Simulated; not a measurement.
NbSbO4 — ¹²¹Sb nuclear quadrupole resonance

Cell: a COD entry (perhaps calculated rather than measured) whose atoms were relaxed with PBE, the cell held.

Space group Pna2_1 (No. 33); a = 5.5570, b = 4.9320, c = 11.7950 Å.

```csv
site,Wyckoff,site symmetry,x,y,z
Nb,4a,1,0.1042,0.9881,0.9983
Sb,4a,1,0.4642,0.0422,0.2464
O9,4a,1,0.3567,0.2866,0.9555
O13,4a,1,0.1829,0.8355,0.8502
O17,4a,1,0.4269,0.8020,0.0618
O21,4a,1,0.1453,0.1639,0.1599
```

One atom of each set is listed.

Level of theory: DFT, r2SCAN, plane waves and PAW, scalar-relativistic, 500 eV cutoff, Γ-centred 4×4×2 k-points, Fermi–Dirac smearing 0.02 eV.

¹²¹Sb: I = 5/2, Q = -543.0 mb (year-2017 value). Static lattice, zero field.

(1) The simulated lines lie at 66.5, 124.9 MHz. What are |C_Q|, η and |V_zz| at Sb?

Results:

(1) For I = 5/2 and η = 0 the lines are 3|C_Q|/20 and twice that; η pulls their ratio below 2. Here |C_Q| = 421 MHz, η = 0.22 and |V_zz| = 32.0 × 10²¹ V/m². The calculation gives V_zz negative; the lines don't show the sign. The site has 3 O at 2.04–2.13 Å; also 2 O at 2.39–2.49 Å.

At Sb V_zz stands upright on the plane through its three neighbours (within 12°).

The largest force is 0.6 eV/Å, so the atoms aren't at the calculated equilibrium and relaxing them would move these values. Without spin–orbit coupling (the program notes it for Sb) the gradients can shift by some per cent, and by up to a factor of two, as the program warns. With these PAW files V_zz is typically within 2 to 3 % of all-electron values, but misses above 10 % occur on Sb.

Hardware: 1 thread of Arm Neoverse V2 (aarch64; 8 cores open to the job, memory cap 3.0 GiB, no GPU), a shared host with a load of 0.6 a core. Wall time 3.1 min, CPU time 3.1 min, peak memory 1.4 GiB.
